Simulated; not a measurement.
fluorite-structured CeTe2

Level of theory: DFT, PBE, scalar-relativistic, no spin polarisation; plane waves to 420 eV with PAW datasets, Γ-centred 6×6×6 mesh, 0.05 eV Gaussian smearing. The datasets are the program's generated set soft_2.

```
CELL_PARAMETERS angstrom
0.00000 3.73388 3.73388
3.73388 0.00000 3.73388
7.46775 7.46775 0.00000
ATOMIC_POSITIONS crystal
Ce 0.00000 0.00000 0.00000
Te 0.25000 0.25000 0.12500
Te 0.75000 0.75000 0.37500
Ce 0.00000 0.00000 0.50000
Te 0.25000 0.25000 0.62500
Te 0.75000 0.75000 0.87500
```

The start was a prototype's sites filled with these elements, not a measured cell.

The cell above (space group Fm-3m at a tolerance of 0.05 Å) comes from a relaxation within its symmetry on a finer mesh. All atoms were then moved at random (spread 0.10 Å) and the cell was relaxed without symmetry.

Question: Does the structure survive?

Answer: It returns: the energy ends within 0.1 meV/atom of the undisturbed cell and space group Fm-3m is found again (tolerance 0.05 Å). The test covers only distortions that fit this cell.

```json
{"step (a selection, trial steps included)": "1", "E − E(end) (meV/atom)": "64.3"}
{"step (a selection, trial steps included)": "2", "E − E(end) (meV/atom)": "3.2"}
{"step (a selection, trial steps included)": "3", "E − E(end) (meV/atom)": "0.2"}
{"step (a selection, trial steps included)": "4", "E − E(end) (meV/atom)": "0.0"}
{"step (a selection, trial steps included)": "5", "E − E(end) (meV/atom)": "0.0"}
```

Spin–orbit coupling, which matters for such heavy elements, is left out. The k-mesh is coarse, so small energy differences aren't converged.

Wall times with 6 atoms in the input, where recorded: PBE single point, 15 s; PBE cell relaxation, 7.3 min. They ran on 2 threads of Arm Neoverse V2. Launch command: `dft run input.yaml --threads 2 --pin off --max-ram 2662MiB --backend cpu --events-out ev --progress --plain --runs-dir out`. Each time covers all that its run computed. The hosts were shared with other jobs. The program was a development build.
